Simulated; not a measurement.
# MgCrF₆: input and output

The input, for the program (plane waves, PAW):

```yaml
crystal:
  lattice:
    - [5.02967, 0.028053, -0.016601]
    - [-2.49054, 4.37983, 0.074633]
    - [-0.030482, -2.863322, 4.24562]
  atoms:
    - { symbol: Cr, position: [0.9875, 0.979698, 0.970464] }
    - { symbol: F, position: [0.273682, 0.907418, 0.737402] }
    - { symbol: F, position: [0.863303, 0.087959, 0.758401] }
    - { symbol: F, position: [0.685545, 0.53511, 0.785355] }
    - { symbol: F, position: [0.766062, 0.114758, 0.22457] }
    - { symbol: F, position: [0.138725, 0.912809, 0.227309] }
    - { symbol: F, position: [0.386942, 0.509531, 0.24521] }
    - { symbol: Mg, position: [0.485135, 0.009911, 0.493099] }
kpoints:
  mp_grid: { grid: [4, 5, 4], shift: [0.0, 0.5, 0.5] }
magnetization:
  spin_polarized: false
scf:
  occupations: { method: fermi_dirac }
  lower_state_search: "off"
  max_iter: 200
hamiltonian:
  pseudopotentials: { kind: paw }
  xc: r2scan
basis:
  ecutwfc: 500
  fft_grid_basis: typed
output:
  forces: true
  stress: true
  eigenvalues: true
  bader: true
  populations: true
  elf: true
  write_potential: true
  volumetric_format: npy
  dos:
    e_range: [-12, 8]
    de: 0.05
    projected: { site_lists: { Cr: [Cr], F: [F], Mg: [Mg] } }
  write_density: true
checkpoint:
  read: saved_state
```

Run as

```sh
dft run input.yaml --threads 2 --pin off --max-ram 2560MiB --backend cpu --events-out ev --progress --plain --runs-dir out
```

The run starts from an earlier solution of this cell. 

Output (shortened):

```
SCF iter   1: F=-10172.9733 eV  Δρ=2.11e-3  dr2=7.03e-4  dr2_τ=4.01e-3
SCF iter   2: F=-10172.9737 eV  Δρ=1.79e-3  dr2=9.36e-4  dr2_τ=1.09e-4
SCF iter   3: F=-10172.9741 eV  Δρ=6.32e-4  dr2=1.26e-4  dr2_τ=3.46e-5
SCF iter   4: F=-10172.9741 eV  Δρ=2.07e-4  dr2=2.24e-5  dr2_τ=1.69e-6
SCF iter   5: F=-10172.9741 eV  Δρ=1.20e-4  dr2=8.47e-6  dr2_τ=7.58e-7
SCF iter   6: F=-10172.9741 eV  Δρ=6.31e-5  dr2=2.65e-6  dr2_τ=2.89e-7
SCF iter   7: F=-10172.9741 eV  Δρ=3.68e-5  dr2=6.86e-7  dr2_τ=6.24e-8
SCF iter   8: F=-10172.9741 eV  Δρ=1.47e-5  dr2=1.99e-7  dr2_τ=8.43e-9
SCF iter   9: F=-10172.9741 eV  Δρ=1.18e-5  dr2=1.11e-7  dr2_τ=5.02e-9
SCF iter  10: F=-10172.9741 eV  Δρ=7.22e-6  dr2=5.36e-8  dr2_τ=1.59e-9
Free energy (F): -10172.9741 eV
Harris-Foulkes:  -10172.9741 eV  (|F-HF|=4.81e-8)
Internal energy: -10172.6414 eV  (E = F + TS)
E sigma→0 (E₀):  -10172.8078 eV
Entropy (-TS):   -0.3327 eV (-41.593 meV/atom)
Fermi energy:    4.2153 eV
--- Forces (eV/Å), atoms counted from 1 ---
  atom   1  Cr     2.6543     2.2398     3.5951
  atom   2  F     -2.1813    -1.7597     1.6245
  atom   3  F     -1.3123     2.4116    -2.0333
  atom   4  F     -0.7905    -1.7850    -1.7818
  atom   5  F     -0.1018    -0.2444     0.3314
  atom   6  F      0.6625    -0.5803     0.8676
  atom   7  F     -0.7613    -0.9939    -0.9506
  atom   8  Mg     1.8304     0.7119    -1.6529
--- Stress (GPa, compression-positive) ---
        4.5603      -3.2403       5.5349
       -3.2403      10.0354      -6.5567
        5.5349      -6.5567       9.2879
  P = ⅓ Tr σ = 7.9612 GPa (79.612 kbar)
--- Löwdin populations: 8 sites ---
  site symbol       q [e]
     0     Cr     12.3159
     1      F      7.6170
     2      F      7.3846
     3      F      7.4405
     4      F      7.5301
     5      F      7.4979
     6      F      7.6358
     7     Mg      8.3087
  spilling = 0.0041 (of n_electrons = 66.0000)
--- Bader charges: 8 sites ---
  site symbol  charge [e]  shift [e]
     0     Cr      2.2974     0.0088
     1      F     -0.7470     0.0031
     2      F     -0.5986     0.0033
     3      F     -0.6298     0.0036
     4      F     -0.6846     0.0017
     5      F     -0.6791     0.0032
     6      F     -0.7600     0.0010
     7     Mg      1.8018     0.0071
```

Origin: a strained cell with displaced atoms, so it need not be a known compound. Caveats: no spin polarisation, so a magnetic state may lie lower; the k mesh is coarse if the cell is a metal; atoms or cell far from equilibrium.

Time and hardware: the run behind this (8 atoms in its input) took 1.8 min (wall time) on 2 threads (processor not recorded). The program was a development build.
